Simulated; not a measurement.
**Calculated Ba-137 nuclear quadrupole resonance for Ba2SiO4**

Cell: a COD entry, its atoms then relaxed with PBE in this cell.

```cif
data_Ba2SiO4
_symmetry_space_group_name_H-M 'Pnma'
_symmetry_Int_Tables_number 62
_cell_length_a 7.5130
_cell_length_b 5.7720
_cell_length_c 10.2250
_cell_angle_alpha 90.000
_cell_angle_beta 90.000
_cell_angle_gamma 90.000
loop_
_atom_site_label
_atom_site_type_symbol
_atom_site_symmetry_multiplicity
_atom_site_Wyckoff_symbol
_atom_site_fract_x
_atom_site_fract_y
_atom_site_fract_z
Ba1 Ba 4 c 0.8398 0.7500 0.0844
Ba5 Ba 4 c 0.0097 0.7500 0.6939
Si Si 4 c 0.7720 0.7500 0.4210
O13 O 4 c 0.9902 0.7500 0.4147
O17 O 4 c 0.6947 0.7500 0.5732
O21 O 8 d 0.6912 0.9837 0.3506
```

One atom of each set is listed.

Computed with an electronic-structure code: DFT, r2SCAN, plane waves and PAW, scalar-relativistic, 500 eV cutoff, Γ-centred 3×4×3 k-points, Fermi–Dirac smearing 0.02 eV.

Ba-137: I = 3/2, Q = 236.0 mb (year-2017 value). Static lattice, zero field.

Task: At which frequencies do the Ba-137 NQR lines lie?

Result: For I = 3/2 there is one line, ν = (|C_Q|/2)(1 + η²/3)^½.

```json
{"site": "Ba1", "atoms": "4", "V_zz (10²¹ V/m²)": "6.58", "C_Q (MHz)": "37.6", "η": "0.70", "line frequencies (MHz)": "20.3"}
{"site": "Ba5", "atoms": "4", "V_zz (10²¹ V/m²)": "-10.08", "C_Q (MHz)": "-57.5", "η": "0.95", "line frequencies (MHz)": "32.8"}
```

Task: And for 135Ba (I = 3/2, Q = 153.0 mb) on Ba5?

Result: C_Q scales with Q to -37.3 MHz, with lines at 21.3 MHz.

The largest force is 0.5 eV/Å, so the atoms aren't at the calculated equilibrium and relaxing them would move these values. Without spin–orbit coupling (the program notes it for Ba) the gradients can shift by some per cent, and by up to a factor of two, as the program warns.

The run behind this (28 atoms in its input) took 2 min of wall time on one thread of Intel Xeon Platinum 8259CL (Skylake/Cascade Lake). The command was `dft run input.yaml --threads 1 --pin off --max-ram 3072MiB --backend cpu --events-out ev --progress --plain --runs-dir out`. The host was shared, so the time is rough. The program was a development build.
